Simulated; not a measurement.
RaAlGeH (space group P3m1, from a cell of BaAlGeH)

Computed with an electronic-structure code (plane waves, PAW, 600 eV cutoff): PBE, scalar-relativistic, no spin polarisation, 10×10×6 k-mesh, Gaussian smearing of 0.05 eV. The datasets are the program's generated set soft_2.

```cif
data_structure
_symmetry_space_group_name_H-M 'P 1'
_symmetry_Int_Tables_number 1
_cell_length_a 4.4219
_cell_length_b 4.4219
_cell_length_c 5.4601
_cell_angle_alpha 90.000
_cell_angle_beta 90.000
_cell_angle_gamma 120.000
_cell_volume 92.46
loop_
_atom_site_label
_atom_site_type_symbol
_atom_site_fract_x
_atom_site_fract_y
_atom_site_fract_z
_atom_site_occupancy
Ra1 Ra 0.00000 0.00000 0.00558 1
Al1 Al 0.66667 0.33333 0.54278 1
Ge1 Ge 0.33333 0.66667 0.45698 1
H1 H 0.66667 0.33333 0.85956 1
```

The structure was built from a prototype; whether the compound forms in it isn't claimed.

The cell above was scaled in volume, and shape and atoms were relaxed at each volume within its symmetry. Energies are counted from the cell above.

```csv
V (Å³/atom),ΔE (meV/atom),P from the stress (GPa)
21.843,10.20,2.70
22.190,5.26,1.89
22.652,1.27,0.90
23.114,0.00,0.02
23.577,1.17,-0.80
24.039,4.53,-1.52
24.733,13.22,-2.47
25.426,25.73,-3.28
```

Question: Do the energies and the pressures agree? Compare −ΔE/ΔV between neighbouring points (1 meV/Å³ = 0.1602 GPa) with the mean of their pressures.

Answer: 
| interval (Å³/atom) | −ΔE/ΔV (GPa) | mean P (GPa) |
| --- | --- | --- |
| 21.84 to 22.19 | 2.3 | 2.3 |
| 22.19 to 22.65 | 1.4 | 1.4 |
| 22.65 to 23.11 | 0.4 | 0.5 |
| 23.11 to 23.58 | -0.4 | -0.4 |
| 23.58 to 24.04 | -1.2 | -1.2 |
| 24.04 to 24.73 | -2.0 | -2.0 |
| 24.73 to 25.43 | -2.9 | -2.9 |
They differ by 0.02 GPa at most.

Question: What do the two routes give for V0, B0 and B0′?

Answer: A third-order Birch–Murnaghan fit of the energies: V0 = 23.12 Å³/atom, B0 = 42 GPa, B0′ = 4.2. A polynomial of P in ln V, with B = −dP/d ln V at P = 0: V0 = 23.12 Å³/atom, B0 = 42 GPa, B0′ = 4.1.

B0·V0 = 42.2 GPa × 23.12 Å³ = 6.09 eV/atom sets the scale: near the minimum ΔE ≈ ½ B0 V0 x², with x = V/V0 − 1, and a pressure of 0.4 GPa squeezes the volume by about 1 %. At the ends of the curve: x = −5.5 % predicts 9.2 meV/atom and the run gives 10.2; x = +10.0 % predicts 30.4 meV/atom and the run gives 25.7. The curve is steeper than the parabola on the compressed side and flatter on the expanded side: the bulk modulus rises with pressure.

 Spin–orbit coupling, which matters for such heavy elements, is left out.

Wall time of the runs with 4 atoms in the input, where recorded: PBE fixed-volume relaxation (7 runs), 1.8 to 2.7 min each; PBE single point, 3.4 min. They ran on 2 threads (processor not recorded). Launch command: `dft run input.yaml --threads 2 --pin off --max-ram 2662MiB --backend cpu --events-out ev --progress --plain --runs-dir out`. Each time covers all that its run computed. The program was a development build.
